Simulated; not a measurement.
## Be started on a N site next to N started in the widest void in wurtzite AlN, 97 atoms, charge 0

All numbers come from an electronic-structure code (PAW, plane waves, no spin–orbit coupling) at the single k point (¼, ¼, ¼) without its symmetry partners. The atoms were relaxed with PBEsol in a fixed cell; other functionals are single points on those atoms unless said otherwise. The valence top and gap of the host come from its small cell on a dense mesh, with the band extrema sought between the mesh points, lined up by the mean potential, PBEsol gap 4.09 eV, HSE06 gap 5.54 eV.

Relaxed structure:

```
Al N Be
1.0
     9.34145    0.00000    0.00000
     0.00000   10.78657    0.00000
     0.00000    0.00000    9.96706
Al N Be
48 48 1
Direct
  0.16531 0.08569 0.24843
  0.16456 0.08344 0.75049
  0.99982 0.33657 0.25077
  0.99979 0.33550 0.74886
  0.49982 0.08458 0.24965
  0.49979 0.08331 0.74958
  0.33447 0.33563 0.25083
  0.32772 0.32878 0.75747
  0.16700 0.58628 0.24508
  0.16622 0.58356 0.74521
  0.99979 0.83558 0.24607
  0.99978 0.83286 0.74833
  0.83433 0.08572 0.24843
  0.83500 0.08345 0.75048
  0.66515 0.33570 0.25079
  0.67183 0.32880 0.75748
  0.49987 0.60013 0.21741
  0.49977 0.57873 0.73989
  0.33236 0.83598 0.24810
  0.33323 0.83616 0.74568
  0.83270 0.58626 0.24508
  0.83336 0.58356 0.74520
  0.66728 0.83596 0.24809
  0.66633 0.83613 0.74565
  0.99984 0.17283 0.49954
  0.99984 0.16912 0.99966
  0.32775 0.15896 0.49948
  0.33273 0.16636 0.00181
  0.17033 0.41841 0.49862
  0.16544 0.41854 0.00069
  0.99979 0.66732 0.49511
  0.99981 0.66757 0.99669
  0.67184 0.15912 0.49948
  0.66692 0.16637 0.00183
  0.49965 0.37325 0.52527
  0.49982 0.41750 0.99592
  0.32455 0.68303 0.49598
  0.32977 0.67013 0.98815
  0.15940 0.92199 0.49919
  0.16607 0.91809 0.99782
  0.82944 0.41840 0.49866
  0.83422 0.41854 0.00066
  0.67517 0.68300 0.49588
  0.66993 0.67012 0.98813
  0.49983 0.91858 0.49593
  0.49983 0.91785 0.99774
  0.84019 0.92202 0.49921
  0.83357 0.91809 0.99780
  0.99984 0.17061 0.18989
  0.99979 0.16884 0.69071
  0.33374 0.16829 0.19144
  0.33171 0.16459 0.69091
  0.16701 0.41891 0.19138
  0.16798 0.41671 0.68967
  0.99984 0.66842 0.18753
  0.99979 0.66689 0.68581
  0.66592 0.16833 0.19148
  0.66787 0.16462 0.69090
  0.49982 0.42411 0.19077
  0.49978 0.40347 0.71022
  0.32488 0.67317 0.17579
  0.33337 0.66846 0.68621
  0.16578 0.91983 0.18778
  0.16423 0.91789 0.68958
  0.83266 0.41892 0.19134
  0.83160 0.41672 0.68969
  0.67485 0.67315 0.17575
  0.66621 0.66842 0.68613
  0.49983 0.91805 0.18895
  0.49980 0.91788 0.68676
  0.83384 0.91985 0.18778
  0.83532 0.91789 0.68959
  0.16017 0.08515 0.43885
  0.16570 0.08497 0.94058
  0.99981 0.33910 0.44124
  0.99981 0.33537 0.93996
  0.49983 0.08492 0.44057
  0.49982 0.08489 0.94034
  0.32772 0.32239 0.44144
  0.33044 0.33296 0.94598
  0.16880 0.58613 0.43672
  0.16479 0.58345 0.93500
  0.99976 0.83330 0.43732
  0.99980 0.83387 0.93853
  0.83944 0.08526 0.43885
  0.83392 0.08500 0.94058
  0.67179 0.32269 0.44147
  0.66921 0.33297 0.94602
  0.49983 0.58506 0.93589
  0.32447 0.84780 0.43916
  0.33292 0.83727 0.93503
  0.83097 0.58606 0.43672
  0.83484 0.58341 0.93493
  0.67516 0.84781 0.43913
  0.66670 0.83726 0.93500
  0.49995 0.66502 0.39391
  0.49952 0.54110 0.44152
```

Chemical potentials μ are those of reference phases of the elements at zero temperature by the same functional (the usual solids, diamond for C, grey Sn, and the molecules H2, N2, O2, F2, Cl2, Br2 and S8).

| functional | E(defect) − E(host) − Σ nμ + q·E_VBM (eV) | monopole (eV) | alignment (eV) | formation energy at E_F = VBM (eV) | moment (μB) | wall time, shared host |
| --- | --- | --- | --- | --- | --- | --- |
| PBEsol | 6.56 | 0.00 | 0.00 | 6.56 | 0 (no spin) | 23 s on NVIDIA H100 (relaxation) |
| HSE06 | 6.86 | 0.00 | 0.00 | 6.86 | 0 (no spin) | 38 s on NVIDIA H100 |

HSE06 one-electron levels near the gap (the ten most localised at most), from the host's valence top:

```csv
level (eV),spin,filling,atoms sharing it,element of the atom with most weight
-0.29,both,2.00,58.4,spread
-0.19,both,2.00,29.0,N
-0.15,both,2.00,49.5,spread
2.02,both,2.00,5.5,Be
5.73,both,0.00,9.7,Be
5.83,both,0.00,10.2,Be
```

All elements are taken at their own reference at once; growth conditions shift these energies, within the limits that competing phases set.

One k point and a cell of this size can leave errors of several tenths of an eV in such numbers.
